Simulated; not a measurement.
I, I2 molecule: geometry optimisation

These are results of DFT, PBE, plane waves (420 eV) with PAW, scalar-relativistic, not measurements.

k-point mesh 1×1×1, Fermi-Dirac smearing 0.01 eV, no spin polarisation. The box is fixed.

Starting structure:

```cif
data_structure
_symmetry_space_group_name_H-M 'P 1'
_symmetry_Int_Tables_number 1
_cell_length_a 12.0000
_cell_length_b 12.3000
_cell_length_c 12.6000
_cell_angle_alpha 90.000
_cell_angle_beta 90.000
_cell_angle_gamma 90.000
_cell_volume 1859.76
loop_
_atom_site_label
_atom_site_type_symbol
_atom_site_fract_x
_atom_site_fract_y
_atom_site_fract_z
_atom_site_occupancy
I1 I 0.50000 0.50000 0.39365 1
I2 I 0.50000 0.50000 0.60635 1
```

What is the relaxed bond length?

2.684 Å (start 2.680 Å).

Time and hardware: the PBE relaxation behind this (2 atoms in its input) took 30 s of wall time on one thread (processor not recorded). The program was a development build.
